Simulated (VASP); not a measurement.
A run of VASP 6.6.1 is set up as follows.

File INCAR:

```
SYSTEM = AlN
PREC     = Accurate       ! precision mode
ENCUT    = 520            ! plane-wave cutoff, eV
EDIFF    = 1E-7           ! SCF threshold, eV
ISMEAR   = 0              ! smearing method
SIGMA    = 0.02           ! smearing width, eV
LREAL    = .FALSE.        ! projectors in reciprocal space
LASPH    = .TRUE.         ! aspherical terms in the spheres
NELM     = 80             ! most SCF steps
ALGO     = Fast           ! electronic algorithm
ISIF     = 2              ! what is computed and relaxed
LWAVE    = .FALSE.        ! write WAVECAR
LCHARG   = .TRUE.         ! write CHGCAR
LDIPOL   = .TRUE.       
IDIPOL   = 3            
DIPOL    = 0.5 0.5 0.500
GGA      = PE             ! functional
IVDW     = 12             ! dispersion correction
LELF     = .TRUE.         ! ELF
LVHAR    = .TRUE.       
LVACPOTAV= .TRUE.       
NBANDS   = 11             ! bands
```

The input KPOINTS:

```
Automatic mesh
0
G
  9 9 1
  0 0 0
```

POSCAR

```
AlN
1.0
    3.1270000000      0.0000000000      0.0000000000
   -1.5635000000      2.7080614376      0.0000000000
    0.0000000000      0.0000000000     28.0000000000
Al N
1 1
Direct
    0.3333333333      0.6666666667      0.5025535714
    0.6666666667      0.3333333333      0.4974464286
```

Potentials or basis: VASP PAW PBE potentials, release 64 (Al, N).

Launch:

```bash
$ cat potpaw_PBE.64/Al/POTCAR potpaw_PBE.64/N/POTCAR > POTCAR
$ mpirun -np 1 vasp_std > vasp.out
```

**Question.** Predict the band gap on the k mesh.

**Answer.** 2.73 eV, indirect (least direct gap 3.39 eV).

**Question.** What does it give for the ionisation potential of the upper face?

**Answer.** 4.83 eV.

**Question.** Estimate the largest force.

**Answer.** 0.838 eV/Å.

**Question.** Estimate the dispersion energy per atom.

**Answer.** -0.092 eV.

Forces in eV/Å, atoms in the order of the input:
```
Al   0.000  0.000 -0.838
N    0.000  0.000  0.838
```

Expect the measured gap to be larger: semilocal functionals such as PBE lack the derivative discontinuity.

The PBE+D3(BJ) single point behind this (2 atoms in its input) took 67 s on one MPI rank of Intel Xeon Platinum 8259CL (Skylake/Cascade Lake). The host was shared with other jobs, which can slow a run.
